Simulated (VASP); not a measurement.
# MoS₂: convergence, change of the density on joining parts

MoS₂, R3m (no. 160), 3 atoms in the cell. PBEsol, change of the density when parts are joined; PAW potentials Mo_sv, S (PBE set). VASP 6.6.1.

Wanted: electrons moved within 0.01 per cell; change half way within 0.002 e/Å³.

Parts: the Mo atoms and the rest.

The series start from Cutoff ENCUT (eV): 500; k mesh: 8 × 8 × 8; PREC: Accurate. Each series keeps the choices made before it, and each single choice may use up half of a tolerance. Times cover all steps of a run.

## Cutoff ENCUT (eV)

| Cutoff ENCUT (eV) | Electrons moved (per cell) | Change half way, largest deviation (e/Å³) | Time (s) |
|---|---|---|---|
| 300 | 0.783 | 0.0006 | 50 |
| 400 | 0.783 | 0.0003 | 88 |
| 500 | 0.783 | 0.0000 | 121 |
| 700 (reference) | 0.783 | 0.0000 | 222 |

Chosen: 300, the loosest value from which every tighter one stays within half of the tolerance.

## k mesh

| k mesh | Electrons moved (per cell) | Change half way, largest deviation (e/Å³) | Time (s) |
|---|---|---|---|
| 4 × 4 × 4 | 0.811 | 0.0138 | 21 |
| 6 × 6 × 6 | 0.747 | 0.0083 | 29 |
| 8 × 8 × 8 | 0.783 | 0.0016 | 50 |
| 10 × 10 × 10 | 0.781 | 0.0003 | 72 |
| 14 × 14 × 14 (reference) | 0.780 | 0.0000 | 169 |

Chosen: 10 × 10 × 10.

## PREC

| PREC | Electrons moved (per cell) | Change half way, largest deviation (e/Å³) | Time (s) |
|---|---|---|---|
| Accurate | 0.781 | 0.0000 | 72 |
| Normal | 0.782 | 0.0001 | 43 |
| Single | 0.781 | 0.0001 | 60 |

Chosen: Normal, the fastest of those that stay within half of the tolerance.

## All choices together

| Input | Electrons moved (per cell) | Change half way, largest deviation (e/Å³) | Time (s) |
|---|---|---|---|
| program defaults but ENCUT = 400, k points 0.5 per Å apart (naive) | 0.774 | 0.0115 | 14 |
| chosen settings | 0.782 | 0.0005 | 43 |
| reference settings throughout | 0.779 | 0.0000 | 789 |

The tolerance is met.

Values of the reference run: Change half way: 0.1416, -0.08707, -0.03384 e/Å³.

## The input

INCAR.step1:
```
PREC = Normal
ENCUT = 300
EDIFF = 1E-6
ISMEAR = 0
SIGMA = 0.02
LASPH = T
LREAL = F
ALGO = Normal
NELM = 120
LWAVE = F
LCHARG = T
NBANDS = 20
KPAR = 4
GGA = PS
LMAXMIX = 4
```

INCAR.step2, as INCAR.step1 but for:
```
- SIGMA = 0.02
- NBANDS = 20
+ SIGMA = 0.05
```

KPOINTS:
```
Automatic mesh
0
Gamma
  10 10 10
  0 0 0
```

POSCAR.step1:
```
MoS2
1.0
    1.5800000000      0.9122134253      6.1500000000
   -1.5800000000      0.9122134253      6.1500000000
    0.0000000000     -1.8244268506      6.1500000000
Mo S
1 2
Direct
    0.0000000000      0.0000000000      0.0000000000
    0.4170000000      0.4170000000      0.4170000000
    0.2500000000      0.2500000000      0.2500000000
```

POSCAR.step2:
```
Mo
1.0
    1.5800000000      0.9122134253      6.1500000000
   -1.5800000000      0.9122134253      6.1500000000
    0.0000000000     -1.8244268506      6.1500000000
Mo
1
Direct
    0.0000000000      0.0000000000      0.0000000000
```

POSCAR.step3:
```
S
1.0
    1.5800000000      0.9122134253      6.1500000000
   -1.5800000000      0.9122134253      6.1500000000
    0.0000000000     -1.8244268506      6.1500000000
S
2
Direct
    0.4170000000      0.4170000000      0.4170000000
    0.2500000000      0.2500000000      0.2500000000
```

Commands (each step's output is kept before the next begins):
```
cat potpaw_PBE.64/Mo_sv/POTCAR potpaw_PBE.64/S/POTCAR > POTCAR
cp INCAR.step1 INCAR
cp POSCAR.step1 POSCAR
mpirun -np 4 vasp_std > vasp.out
cat potpaw_PBE.64/Mo_sv/POTCAR > POTCAR
rm WAVECAR CHGCAR CHG
cp INCAR.step2 INCAR
cp POSCAR.step2 POSCAR
mpirun -np 4 vasp_std > vasp.out
cat potpaw_PBE.64/S/POTCAR > POTCAR
rm WAVECAR CHGCAR CHG
cp POSCAR.step3 POSCAR
mpirun -np 4 vasp_std > vasp.out
```

Limits: the parts are computed at the places that they have in the crystal, without relaxing.

The chosen input took VASP 6.6.1 43 s on 4 cores (Intel Xeon Platinum 8275CL @ 3.00GHz (Skylake/Cascade Lake)), a shared host.

## An input that fails: ENCUT = 300 for the parts alone (steps 2 and 3), whose density grids then differ from the whole's

It ends without the result that was asked for.

Changes against the starting input:
```
(steps 2 and 3)
- ENCUT = 500
+ ENCUT = 300
```
